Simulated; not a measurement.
The calculation used an electronic-structure code, DFT PBE, scalar-relativistic, plane waves, PAW. All cells share a 420 eV cutoff and Γ-centred k meshes spaced about 0.3 Å⁻¹ or finer (0.25 for metals, 2π included). No spin polarisation.

Relaxed structures of Si₄Ge₃, with energies over the first row. Coordination counts Ge atoms around Si (those within 1.25 times the shortest such distance or 1.15 times the sum of covalent radii; a plus sign parts nearer from farther groups; the shortest distance is added where it is long for a bond; a slash parts the counts of unlike sites).

```json
{"#": "1", "form": "R3", "sites": "Si 9b, 9b, 3a, 3a; Ge 9b, 9b", "V (Å³/atom)": "21.7", "coordination": "Si 3/4/12 from 3.9 Å", "ΔE (meV/atom)": "0"}
{"#": "2", "form": "R-3m", "sites": "Si 6c, 6c; Ge 3a, 6c", "V (Å³/atom)": "17.9", "coordination": "Si 3", "ΔE (meV/atom)": "289"}
```

A further structure, relaxed alike:

```
Si Ge
1.0
     5.22024    3.01391    3.22449
    -5.22024    3.01391    3.22449
     0.00000   -6.02782    3.22449
Si Ge
8 6
Cartesian
  0.7035 -2.1364 1.9767
  -0.7035 2.1364 7.6968
  1.4984 1.6775 1.9767
  -1.4984 -1.6775 7.6968
  -2.2020 0.4589 1.9767
  2.2020 -0.4589 7.6968
  0.0000 0.0000 8.4810
  0.0000 0.0000 1.1925
  2.2730 -0.4500 5.2750
  -2.2730 0.4500 4.3985
  0.7468 -2.1935 4.3985
  -0.7468 2.1935 5.2750
  1.5262 1.7435 4.3985
  -1.5262 -1.7435 5.2750
```

Question: Place it among the others.

Answer: It is the lowest, 8 meV/atom below row 1, with space group R-3 (No. 148) and 21.7 Å³/atom. Counting Ge atoms around Si, this cell has Si 2/6+9 from 3.9 Å and row 1 has Si 3/4/12 from 3.9 Å. Si on a site of symmetry 1 is surrounded by 2 Si at 2.36–2.38 Å and 2 Ge at 2.42 Å; around Si on a site of symmetry 3 lie 4 Si at 2.38 Å; Ge is surrounded by 2 Si at 2.42 Å and 2 Ge at 2.48 Å.

With atoms moved at random, row 1 and the further cell came back. Row 2 had no clear such test and can be a saddle point. Some candidate types were left out of the draw beforehand, so a known form may be missing.

Timing: 3 of the runs behind this (PBE cell relaxation; inputs of 7 to 14 atoms) needed 3.9 to 4.8 min of wall time each, on one thread of Intel Xeon Platinum 8259CL (Skylake/Cascade Lake). Launch command: `dft run input.yaml --threads 1 --pin off --max-ram 2560MiB --backend cpu --events-out ev --progress --plain --runs-dir out`. The hosts were shared, and the program was a development build.
